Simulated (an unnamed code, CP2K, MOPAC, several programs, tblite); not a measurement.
Energy against volume for rocksalt SrTe, at fixed shape and fractional coordinates, computed by several methods (PBE and r2SCAN, where shown, with plane waves in the unnamed code); the cell shown is that of r2SCAN. The symmetry is Fm-3m (No. 225, cubic); conventional cell a = 6.706 Å, 37.69 Å³ an atom. Sr has 6 Te at 3.35 Å; Te has 6 Sr at 3.35 Å. (Simulation; spin polarisation is off.) Energies count from each curve's lowest point; fits are third-order Birch-Murnaghan.

Space group Fm-3m (No. 225). a = 6.706 Å, b = 6.706 Å, c = 6.706 Å, α = 90.00°, β = 90.00°, γ = 90.00°
```csv
atom,site,symmetry,x,y,z
Sr,4a,m-3m,0.0000,0.0000,0.0000
Te,4b,m-3m,0.5000,0.0000,0.0000
```

PBE/SZV (CP2K), on the shape of the cell shown:
```
V (Å³/atom)  E (meV/atom)
     33.166        267.15
     35.427        132.06
     37.688         51.87
     39.950         11.43
     42.211          0.00
```
The lowest point is an end point, so the minimum isn't bracketed.

GFN2-xTB (tblite), on the shape of the cell shown, as a cluster of 64 atoms at the zone centre:
```csv
V (Å³/atom),E (meV/atom)
33.166,206.47
35.427,135.77
37.688,29.75
39.950,7.74
42.211,0.00
```
This method gives a far smaller gap than DFT in a full basis, or none.
The lowest point is an end point, so the minimum isn't bracketed.

PM7 (MOPAC), on the shape of the cell shown, as a cluster of 64 atoms at the zone centre:

| V (Å³/atom) | E (meV/atom) |
| --- | --- |
| 33.166 | 0.00 |
| 35.427 | 234.09 |
| 37.688 | 384.84 |
| 39.950 | 539.54 |
| 42.211 | 713.13 |

The lowest point is an end point, so the minimum isn't bracketed.

PBE/DZVP (CP2K), on the shape of the cell shown:

| V (Å³/atom) | E (meV/atom) |
| --- | --- |
| 33.166 | 82.91 |
| 35.427 | 21.24 |
| 37.688 | 0.00 |
| 39.950 | 8.14 |
| 42.211 | 37.70 |

V₀ = 38.09 Å³ an atom and B₀ = 33 GPa.

Task: r2SCAN, on the shape of its own relaxed cell, gives
```tsv
V (Å³/atom)	E (meV/atom)
35.427	16.67
36.558	3.99
37.688	0.00
38.819	3.44
39.950	13.22
```
What equilibrium volume and bulk modulus follow?

Result: V₀ = 37.70 Å³ an atom and B₀ = 35 GPa.

No spin-orbit coupling is included; it can move band edges with weight on the heavy atoms by tenths of an eV.

Wall time of the runs: r2SCAN single point in the unnamed code (5 runs, 2 atoms), 4 to 4.1 s each on 2 threads. They ran on Arm Neoverse N1. The times give a sense of scale. The hosts were shared, and the unnamed code was a development build.
